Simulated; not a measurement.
Computed with DFT PBE, scalar-relativistic, plane waves, PAW. Settings: cutoff 420 eV, Γ-centred meshes spaced at most about 0.3 Å⁻¹, and about 0.25 Å⁻¹ or finer for metals (2π included), Gaussian smearing. No spin polarisation.

Temperature and zero-point effects are left out.

Two forms of Ge2SbO3 were relaxed alike.

A.

Space group R-3m:H (No. 166). a = 5.459 Å, b = 5.459 Å, c = 12.263 Å, α = 90.00°, β = 90.00°, γ = 120.00°
| atom | site | symmetry | x | y | z |
| --- | --- | --- | --- | --- | --- |
| Ge | 6c | 3m | 0.3333 | 0.6667 | 0.4108 |
| Sb | 3a | -3m | 0.0000 | 0.0000 | 0.0000 |
| O | 9d | .2/m | 0.8333 | 0.1667 | 0.1667 |

B.

Space group P6/mmm (No. 191). a = 5.704 Å, b = 5.704 Å, c = 2.943 Å, α = 90.00°, β = 90.00°, γ = 120.00°
```tsv
atom	site	symmetry	x	y	z
Ge	2c	-6m2	0.3333	0.6667	0.0000
Sb	1a	6/mmm	0.0000	0.0000	0.0000
O	3g	mmm	0.5000	0.0000	0.5000
```

Task: Which is lower in energy, and by how much?

Result: A is lower, by 0.44 eV/atom. A has space group R-3m (No. 166), 17.6 Å³/atom and no gap on its mesh; B has space group P6/mmm (No. 191), 13.8 Å³/atom and no gap. The shortest distance is 1.92 Å (Ge–O) in A and 2.21 Å (Ge–O) in B. B holds Sb–Sb chains (shortest 2.94 Å); in A the shortest Sb–Sb distance is 5.16 Å. The lower one is the more open, so pressure narrows the difference. In A, Ge has 3 O at 1.92 Å and 4 Sb at 3.14–3.29 Å; Sb is surrounded by 6 O at 2.58 Å and 8 Ge at 3.14–3.29 Å; around O lie 2 Ge at 1.92 Å and 2 Sb at 2.58 Å. In B, around Ge lie 6 O at 2.21 Å, 2 Ge at 2.94 Å, 3 Sb at 3.29 Å and 3 Ge at 3.29 Å; around Sb lie 2 Sb at 2.94 Å, 12 O at 3.21 Å and 6 Ge at 3.29 Å; O is surrounded by 4 Ge at 2.21 Å, 6 O at 2.85–2.94 Å and 4 Sb at 3.21 Å. Both come from invented guesses. The lowest form computed isn't among them: it has space group R-3m (No. 166), 18.1 Å³/atom and lies 13 meV/atom below the best shown.

Spin–orbit coupling, which can matter for Sb, is left out. In R-3m, P6/mmm an odd number of electrons in the primitive cell allows no gap without spin; a larger cell or a magnetic state could open one. Cells relaxed within their symmetry can be saddle points. Some candidate types were left out of the draw beforehand, so a known form may be missing.
